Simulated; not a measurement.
All numbers below come from DFT PBE, scalar-relativistic, plane waves, PAW. All cells share a 420 eV cutoff and Γ-centred k meshes spaced at most about 0.3 Å⁻¹ (about 0.25 or finer for metals, 2π included). No spin polarisation.

These are static total energies at zero pressure.

Compare these two cells of Si₃N₂, each relaxed at this level.

A.

Space group Cmc2_1 (No. 36). a = 11.352 Å, b = 5.300 Å, c = 4.670 Å, α = 90.00°, β = 90.00°, γ = 90.00°
```csv
atom,site,symmetry,x,y,z
Si,8b,1,0.8188,0.1721,0.2790
Si,4a,m..,0.0000,0.6134,0.7080
N,8b,1,0.7064,0.3691,0.1435
```

B.

Space group I4/mmm (No. 139). a = 2.727 Å, b = 2.727 Å, c = 14.025 Å, α = 90.00°, β = 90.00°, γ = 90.00°
| atom | site | symmetry | x | y | z |
| --- | --- | --- | --- | --- | --- |
| Si | 2b | 4/mmm | 0.5000 | 0.5000 | 0.0000 |
| Si | 4e | 4mm | 0.0000 | 0.0000 | 0.3296 |
| N | 4e | 4mm | 0.0000 | 0.0000 | 0.1906 |

Question: Which would you expect to be lower, and how large is the difference?

Answer: A is lower, by 0.39 eV/atom. A has space group Cmc2_1 (No. 36), 14.0 Å³/atom and a gap of 1.17 eV on its mesh; B has space group I4/mmm (No. 139), 10.4 Å³/atom and no gap. Counting N atoms around Si (those within 1.25 times the shortest such distance or 1.15 times the sum of covalent radii, 1.27 where that leaves under three; the shortest distance is added where it exceeds 1.18 times the sum of covalent radii; a slash parts the counts of unlike sites), A has Si 3/12 from 3.3 Å and B has Si 5/8 from 3.3 Å. A and B both hold Si–Si units of three or more atoms. The lower one is the more open, so pressure narrows the difference. Origin: A, invented; B, invented, then shaken at random and relaxed again.

Kohn–Sham gaps at this level usually fall short of measured ones. Cells relaxed within their symmetry can be saddle points.
